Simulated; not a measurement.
ZnO (zincblende), relaxed with r2SCAN, was run under altered settings. All numbers are computed, without spin polarisation but where a row says otherwise.

```xyz
2
Lattice="0.0000 2.2764 2.2764 2.2764 0.0000 2.2764 2.2764 2.2764 0.0000" Properties=species:S:1:pos:R:3 pbc="T T T"
Zn    0.0000    0.0000    0.0000
O     1.1382    1.1382    1.1382
```

The base run's other keys:
```yaml
kpoints:
  mp_grid: { grid: [6, 6, 6] }
hamiltonian:
  xc: r2scan
scf:
  occupations: { method: fixed }
  n_extra_bands: 4
```

It takes 8 iterations with 609 plane waves at 500 eV and 16 k points, and leaves a mean stress of -0.01 GPa. The gap over this mesh is 1.127 eV.

Outcomes, with energy and stress as changes against the base:
```
                         setting            outcome  ΔF (meV/atom)  Δ mean stress (GPa)  gap on the mesh (eV)  iterations
 scf.mixing.preconditioner: none          converged            0.0                 0.00                 1.127           8
              basis.ecutwfc: 600          converged           -1.9                -0.01                 1.127           8
scf.mixing.preconditioner: resta          converged            0.0                 0.00                 1.127           7
 kpoints.mp_grid.grid: [0, 4, 4]            refused              –                    –                     –           –
     scf.occupations: cold 0.001          converged            0.0                 0.00                 1.127           8
              basis.ecutwfc: 500          converged            0.0                 0.00                 1.127           8
       scf.occupations: cold 0.2          converged            0.0                 0.00                 1.127          10
              basis.ecutwfc: 350  converged, warned            +47                -0.42                 1.116           8
                basis.xc_grid: 3          converged           +0.1                 0.00                 1.127           8
            hamiltonian.xc: pw91            refused              –                    –                     –           –
            hamiltonian.xc: scan            refused              –                    –                     –           –
```
A dash marks a value that wasn't obtained or can't be compared. Stress is positive in compression.

- basis.ecutwfc: 600. 749 plane waves in place of 609. The free energy moves by -1.9 meV an atom, the mean stress by -0.01 GPa and the gap on the mesh by 0.000 eV (to 1.127). The base cutoff was converged to that degree.
- kpoints.mp_grid.grid: [0, 4, 4]. It is rejected at once. Error: invalid value for `kpoints.mp_grid.grid`: each dimension must be in 1..=255
- basis.ecutwfc: 350. 339 plane waves in place of 609. The free energy moves by +47 meV an atom, the mean stress by -0.42 GPa and the gap on the mesh by -0.011 eV (to 1.116). The basis is too small: these are errors of the cutoff. Warned: cutoff below recommended.
- hamiltonian.xc: pw91. It is rejected at once. Error: YAML parse error: line 12 column 7: hamiltonian.xc: unknown variant `pw91`, expected one of […]
- hamiltonian.xc: scan. It is rejected at once. Error: YAML parse error: line 12 column 7: hamiltonian.xc: unknown variant `scan`, expected one of […]

Within 1 meV an atom, 0.1 GPa and 0.005 eV of the base stay: scf.mixing.preconditioner: none; scf.mixing.preconditioner: resta; scf.occupations: cold 0.001; basis.ecutwfc: 500; scf.occupations: cold 0.2; basis.xc_grid: 3.
